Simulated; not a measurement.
ZnF₂ (I4_1/amd) at 2 levels of theory

One geometry, relaxed with PBE; plane waves with PAW potentials, scalar-relativistic. No spin polarisation. Gaps are the least over mesh and band path; pressure is positive in compression.

Space group I4_1/amd:1 (No. 141). a = 4.022 Å, b = 4.022 Å, c = 10.074 Å, α = 90.00°, β = 90.00°, γ = 90.00°
```json
{"atom": "Zn", "site": "4a", "symmetry": "-4m2", "x": "0.0000", "y": "0.0000", "z": "0.0000"}
{"atom": "F", "site": "8e", "symmetry": "2mm.", "x": "0.5000", "y": "0.5000", "z": "0.2925"}
```

```json
{"level": "PBE", "cutoff (eV)": "420", "k mesh": "8×8×8", "gap (eV)": "3.63", "pressure (GPa)": "0.0"}
```

Q: What comes out on the same cell with PBEsol?

A:
```json
{"level": "PBEsol", "cutoff (eV)": "420", "k mesh": "8×8×8", "gap (eV)": "3.52", "pressure (GPa)": "-4.3"}
```

It was reached by relaxing an invented guess, and it needn't be the stable form of this composition.

Wall-clock times with 6 atoms in the input, where recorded: PBE cell relaxation, 51 s; PBE single point, 69 s; PBEsol single point, 78 s. They ran on one thread of Arm Neoverse V2. Each time covers all that its run computed. The hosts were shared with other jobs. The program was a development build.
